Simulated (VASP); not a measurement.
The system is AlH3.

```
Al H
1.0
     0.01143    0.03818    3.43653
     6.68681    0.03900    0.02193
    -3.30963    5.86387    0.05247
Al H
3 9
Direct
  0.01529 0.51283 0.01627
  0.99556 0.49072 0.49313
  0.98761 0.01280 0.50118
  0.49857 0.51464 0.00762
  0.98911 0.57423 0.79146
  0.01785 0.41180 0.19693
  0.00318 0.20868 0.78167
  0.99493 0.78724 0.20478
  0.49461 0.49124 0.49540
  0.97173 0.19669 0.40694
  0.02069 0.79307 0.59617
  0.51089 0.00605 0.50845
```

The cell was built by a generator and needn't be a form met in nature.

The cell isn't the ideal one: cell x1, atoms moved at random (sigma 0.05 Å) and cell strained at random (1.5 %), then relaxed without symmetry.

| Quantity | Value |
| --- | --- |
| Program | VASP 6.6.1 |
| Task | relaxation of cell and atoms |
| Functional | PBE |
| Potentials or basis | VASP PAW PBE potentials, release 64 (Al, H) |
| Cutoff | 600 eV |
| k mesh | 4 × 3 × 3 |
| Occupations | gaussian, width 0.1 eV |
| Spin | no spin polarisation |

At the start: pressure -1.7 GPa; volume 11.26 Å³/atom.

Problem. How do energy, volume and symmetry change on relaxing?

Solution. Over 14 steps the energy falls by 29.7 meV/atom and the volume is 10.70 Å³/atom (-5.0 %); space group P6/mmm (No. 191, to 0.05 Å).

The path:
```tsv
step	energy change (eV)	largest force (eV/Å)	pressure (GPa)	volume (Å³)
1	0.0000	1.4615	-1.72	135.17
2	-0.2732	0.3296	-1.46	132.82
3	-0.2912	0.2543	-1.17	132.02
4	-0.3198	0.1988	-0.42	130.15
5	-0.3262	0.2444	0.18	128.79
6	-0.3372	0.1408	0.24	128.54
7	-0.3408	0.1555	0.31	128.29
8	-0.3488	0.1024	0.05	128.68
9	-0.3516	0.1120	-0.21	129.07
10	-0.3546	0.0478	-0.12	128.77
11	-0.3547	0.0568	-0.09	128.69
12	-0.3560	0.0324	0.06	128.35
13	-0.3562	0.0290	0.11	128.21
14	-0.3567	0.0209	0.05	128.37
```

Final structure:
```cif
data_structure
_symmetry_space_group_name_H-M 'P 1'
_symmetry_Int_Tables_number 1
_cell_length_a 3.4274
_cell_length_b 6.5763
_cell_length_c 6.5761
_cell_angle_alpha 119.997
_cell_angle_beta 90.032
_cell_angle_gamma 89.987
_cell_volume 128.37
loop_
_atom_site_label
_atom_site_type_symbol
_atom_site_fract_x
_atom_site_fract_y
_atom_site_fract_z
_atom_site_occupancy
Al1 Al 0.00028 0.50124 0.00003 1
Al2 Al 0.99997 0.49870 0.49875 1
Al3 Al 0.99964 0.00007 0.50110 1
H1 H 0.50051 0.50293 0.00166 1
H2 H 0.00038 0.58740 0.79313 1
H3 H 0.00110 0.41242 0.20515 1
H4 H 0.00098 0.20682 0.79444 1
H5 H 0.00033 0.79479 0.20719 1
H6 H 0.49996 0.49773 0.49786 1
H7 H 0.99834 0.20527 0.41215 1
H8 H 0.99912 0.79210 0.58630 1
H9 H 0.49939 0.00052 0.50224 1
```

Caveat: the k mesh is coarse (spacing up to 0.46 Å⁻¹), so the values aren't converged.

The PBE cell relaxation behind this (12 atoms in its input) needed 3.9 min on one MPI rank of Intel Xeon 6975P-C (Granite Rapids). Launch command: `mpirun -np 1 vasp_std > vasp.out`. The host was shared, so the time is rough.
